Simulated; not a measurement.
Relaxed sheet of WSO (a trial structure of the 1T type):

```xyz
3
Lattice="3.0302 0.0000 0.0000 -1.5151 2.6242 0.0000 0.0000 0.0000 32.0000" Properties=species:S:1:pos:R:3 pbc="T T F"
W     0.0000    0.0000   16.1749
O     0.0000    1.7495   17.2991
S     1.5151    0.8747   14.5260
```

Method: DFT PBE+D3(BJ), scalar-relativistic, plane waves, PAW. Plane waves to 420 eV, a k mesh through Γ of 18×18×1 on the computed 3-atom cell and Gaussian smearing (0.10 eV); no spin polarisation. The sheet is isolated along c (Coulomb cut-off).

Atoms relax at each strain; stress is positive in compression. Unstrained: gap none (metal or semimetal), thickness 2.773 Å.

Question: How does it respond to biaxial strain of -4, -2, +2, +4, +7 %?

Answer:
```json
{"strain (%)": "-4", "ΔE (meV/cell)": "98.9", "σxx (N/m)": "5.35", "σyy (N/m)": "5.35", "gap": "none (metal or semimetal)", "thickness (Å)": "2.930"}
{"strain (%)": "-2", "ΔE (meV/cell)": "25.1", "σxx (N/m)": "2.57", "σyy (N/m)": "2.57", "gap": "none (metal or semimetal)", "thickness (Å)": "2.850"}
{"strain (%)": "+2", "ΔE (meV/cell)": "22.7", "σxx (N/m)": "-2.32", "σyy (N/m)": "-2.32", "gap": "none (metal or semimetal)", "thickness (Å)": "2.699"}
{"strain (%)": "+4", "ΔE (meV/cell)": "93.9", "σxx (N/m)": "-4.57", "σyy (N/m)": "-4.57", "gap": "none (metal or semimetal)", "thickness (Å)": "2.630"}
{"strain (%)": "+7", "ΔE (meV/cell)": "286.9", "σxx (N/m)": "-7.54", "σyy (N/m)": "-7.54", "gap": "none (metal or semimetal)", "thickness (Å)": "2.531"}
```

Spin-orbit coupling is left out, which matters for the bands of heavy elements. Spin polarisation was left out, and a magnetic state may lie lower.

Wall-clock times with 3 atoms in the input, where recorded: PBE+D3(BJ) relaxation (5 runs), 74 s to 2.5 min each; PBE+D3(BJ) cell relaxation, 1.9 min. They ran on one thread (processor not recorded). Launch command: `dft run input.yaml --threads 1 --pin off --max-ram 3072MiB --backend cpu --events-out ev --progress --plain --runs-dir out`. Each time covers all that its run computed. The program was a development build.
